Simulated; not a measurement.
The calculation used DFT PBE, scalar-relativistic, plane waves, PAW. All cells share a 420 eV cutoff and Γ-centred k meshes spaced at most about 0.3 Å⁻¹ (about 0.25 or finer for metals, 2π included). No spin polarisation.

All energies are static (0 K, no zero-point motion).

Task: Which of these relaxed structures of Ti5W is the lowest in energy?
A.

```cif
data_structure
_symmetry_space_group_name_H-M 'Cmmm'
_symmetry_Int_Tables_number 65
_cell_length_a 3.1252
_cell_length_b 4.6535
_cell_length_c 13.9888
_cell_angle_alpha 90.000
_cell_angle_beta 90.000
_cell_angle_gamma 90.000
_cell_volume 203.44
loop_
_atom_site_label
_atom_site_type_symbol
_atom_site_symmetry_multiplicity
_atom_site_Wyckoff_symbol
_atom_site_fract_x
_atom_site_fract_y
_atom_site_fract_z
_atom_site_occupancy
Ti1 Ti 4 k 0.00000 0.00000 0.83095 1
Ti2 Ti 4 l 0.50000 0.00000 0.65777 1
Ti3 Ti 2 b 0.50000 0.00000 0.00000 1
W1 W 2 d 0.00000 0.00000 0.50000 1
```

B.

```cif
data_structure
_symmetry_space_group_name_H-M 'P-6m2'
_symmetry_Int_Tables_number 187
_cell_length_a 2.8767
_cell_length_b 2.8767
_cell_length_c 14.2512
_cell_angle_alpha 90.000
_cell_angle_beta 90.000
_cell_angle_gamma 120.000
_cell_volume 102.13
loop_
_atom_site_label
_atom_site_type_symbol
_atom_site_symmetry_multiplicity
_atom_site_Wyckoff_symbol
_atom_site_fract_x
_atom_site_fract_y
_atom_site_fract_z
_atom_site_occupancy
Ti1 Ti 2 h 0.33333 0.66667 0.83111 1
Ti2 Ti 1 d 0.33333 0.66667 0.50000 1
Ti3 Ti 2 i 0.66667 0.33333 0.33227 1
W1 W 1 e 0.66667 0.33333 0.00000 1
```

Result: A. The other, B, lies 39 meV/atom higher. Forms: A Cmmm; B P-6m2. Counting all near atoms (those within 1.25 times the shortest distance at each site; a plus sign parts nearer from farther groups; a slash parts the counts of unlike sites): A has Ti 14/8+6, W 8+6; B has Ti 12, W 12. Both come from invented guesses. Even the lowest of the cells shown lies +0.07 eV/atom against the elements.

Spin–orbit coupling, which can matter for W, is left out. Cells relaxed within their symmetry can be saddle points. Some candidate types were left out of the draw beforehand, so a known form may be missing.
